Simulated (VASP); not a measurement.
A run of VASP 6.6.1 is set up as follows.

Contents of INCAR:

```
SYSTEM = PtSe2
PREC = Accurate
ENCUT = 600
EDIFF = 1E-6
ISMEAR = 0
SIGMA = 0.03
LREAL = .FALSE.
LASPH = .TRUE.
NELM = 80
ALGO = Normal
ISIF = 3
LWAVE = .FALSE.
LCHARG = .FALSE.
GGA = PS
IBRION = 2
NSW = 90
EDIFFG = -0.01
LATTICE_CONSTRAINTS = .TRUE. .TRUE. .FALSE.
```

The input KPOINTS:

```
Automatic mesh
0
G
  12 12 1
  0 0 0
```

File POSCAR:

```
PtSe2
1.0
    3.3175241600      0.0000000000      0.0000000000
   -1.6587620800      2.8730602000      0.0000000000
    0.0000000000      0.0000000000     21.1145639800
Pt Se
1 2
Direct
    0.0000000000      0.0000000000      0.5000000000
    0.3333333300      0.6666666700      0.5737539300
    0.3333333300      0.6666666700      0.4262460700
```

Potentials or basis: VASP PAW PBE potentials, release 64 (Pt, Se).

Command:

```bash
$ cat potpaw_PBE.64/Pt/POTCAR potpaw_PBE.64/Se/POTCAR > POTCAR
$ mpirun -np 1 vasp_std > vasp.out
```

Q: Estimate the relaxed volume.

A: 78.29 Å³/atom.

Q: Predict the relaxed cell.

A: a = 3.584 Å, b = 3.584 Å, c = 21.115 Å, α = 90.00°, β = 90.00°, γ = 120.00°.

Forces on the atoms (eV/Å):
```
Pt   0.000  0.000  0.000
Se   0.000  0.000  0.010
Se   0.000  0.000 -0.010
```

Caveat: the volume moved by over 15 % at a fixed basis, so the end points are rough; the PAW data sets were made with another functional, which shifts forces and pressure a little. Spin-orbit coupling is left out, which matters for the levels of Pt.

Run time: the PBEsol cell relaxation behind this (3 atoms in its input) took 10 min on one MPI rank of Intel Xeon Platinum 8259CL (Skylake/Cascade Lake). The host was shared, so the time is rough.
